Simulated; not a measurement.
The calculation used DFT PBE, scalar-relativistic, plane waves, PAW. Settings: cutoff 420 eV, Γ-centred meshes spaced at most about 0.3 Å⁻¹, and about 0.25 Å⁻¹ or finer for metals (2π included), Gaussian smearing. No spin polarisation.

Temperature and zero-point effects are left out.

Two forms of Si₄PI were relaxed alike.

A. Space group P4/mmm (No. 123), tetragonal, a = 3.466 Å, c = 9.790 Å. Around Si on its first site lie 5 Si at 2.60–2.65 Å, 4 P at 2.77 Å, 4 Si at 3.47 Å and 1 I at 3.60 Å; around Si on its second site lie 1 P at 2.32 Å, 4 Si at 2.65 Å, 4 Si at 3.47 Å and 4 I at 3.56 Å; P has 2 Si at 2.32 Å and 8 Si at 2.77 Å; around I lie 4 I at 3.47 Å and 10 Si at 3.56–3.60 Å.

B. Space group P-6m2 (No. 187), hexagonal, a = 6.214 Å, c = 3.450 Å. Around Si on a site of symmetry -6m2 lie 6 Si at 2.50 Å, 2 Si at 3.45 Å, 3 I at 3.59 Å and 3 P at 3.59 Å; around Si on a site of symmetry mm2 lie 2 P at 2.47 Å, 2 Si at 2.50 Å, 4 Si at 3.07–3.14 Å, 2 Si at 3.45 Å and 4 I at 3.55 Å; around P lie 6 Si at 2.47 Å, 2 P at 3.45 Å, 3 Si at 3.59 Å and 3 I at 3.59 Å; I is surrounded by 2 I at 3.45 Å, 15 Si at 3.55–3.59 Å and 3 P at 3.59 Å.

Question: Which is lower in energy, and by how much?

Answer: They are level within the accuracy (under 1 meV/atom apart). A has space group P4/mmm (No. 123), 19.6 Å³/atom and no gap on its mesh; B has space group P-6m2 (No. 187), 19.2 Å³/atom and no gap. The shortest distance is 2.32 Å (Si–P) in A and 2.47 Å (Si–P) in B. B holds Si–Si chains (shortest 2.50 Å); in A the shortest Si–Si distance is 2.60 Å, near bonding range too. Even the lower one lies +0.49 eV/atom against the reference forms of the elements (uncorrected), so neither is stable at this level. Both come from invented guesses. The lowest form computed isn't among them: it has space group P4/mmm (No. 123), 20.2 Å³/atom and lies 59 meV/atom below the best shown.

For metals, differences of a few meV/atom aren't resolved. Weakly bound directions are ill-defined at this level, which has no dispersion term (P4/mmm), and this can change margins and order among such cells. Spin–orbit coupling, which can matter for I, is left out. Cells relaxed within their symmetry can be saddle points. Some candidate types were left out of the draw beforehand, so a known form may be missing.
